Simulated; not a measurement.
¹¹⁹Sn Mössbauer parameters in SnS2 at a changed volume

Cell: a structure deposited in the COD, relaxed with PBE at fixed cell and then changed (volume scaled by 0.98, ions relaxed).

```xyz
3
Lattice="3.5808 0.0000 0.0000 -1.7904 3.1011 0.0000 0.0000 0.0000 5.4234" Properties=species:S:1:pos:R:3 pbc="T T T"
Sn    0.0000    0.0000    0.0000
S     1.7904    1.0337    3.9376
S     0.0000    2.0674    1.4857
```

Sites (sets of like atoms) are named by element and the number of their first atom in this list.

Method: Kohn–Sham DFT, PBE, plane waves and PAW, scalar-relativistic, 420 eV cutoff, Γ-centred 14×14×8 k-points, Fermi–Dirac smearing 0.02 eV.

Isomer shifts (against SnO₂) follow from the electron density at the nucleus, δ = α(ρ − ρ₀), with α = 0.099 mm s⁻¹ a₀³ and ρ₀ = 183191.44 a₀⁻³ from a line fitted to 8 measured compounds at this level of theory (rms miss 0.12 mm/s). ΔE_Q = ½eQV_zz(1 + η²/3)^½ with Q = -0.132 b for the 23.9 keV state.

Task: Give the isomer shift and quadrupole splitting of each Sn site.

Result: 

| site | atoms | first shell | ρ − ρ₀ (a₀⁻³) | δ (mm/s) | ΔE_Q (mm/s) | η |
| --- | --- | --- | --- | --- | --- | --- |
| Sn | 1 | 6 S at 2.55 Å | 10.6 | 1.05 | -0.05 | 0.00 |

The shift of Sn is between ionic Sn(IV) and covalent tin.

Without spin–orbit coupling (the program notes it for Sn) the gradients can shift by some per cent, and by up to a factor of two, as the program warns. At this changed cell the PBE pressure is 9 GPa.

Cost: the run behind this (3 atoms in its input) took 16 s (wall time) on one thread of Intel Xeon 6975P-C (Granite Rapids), with a peak memory of 0.56 GiB. The command was `dft run input.yaml --threads 1 --pin off --max-ram 3072MiB --backend cpu --events-out ev --progress --plain --runs-dir out`. The host was shared with other jobs. The program was a development build.
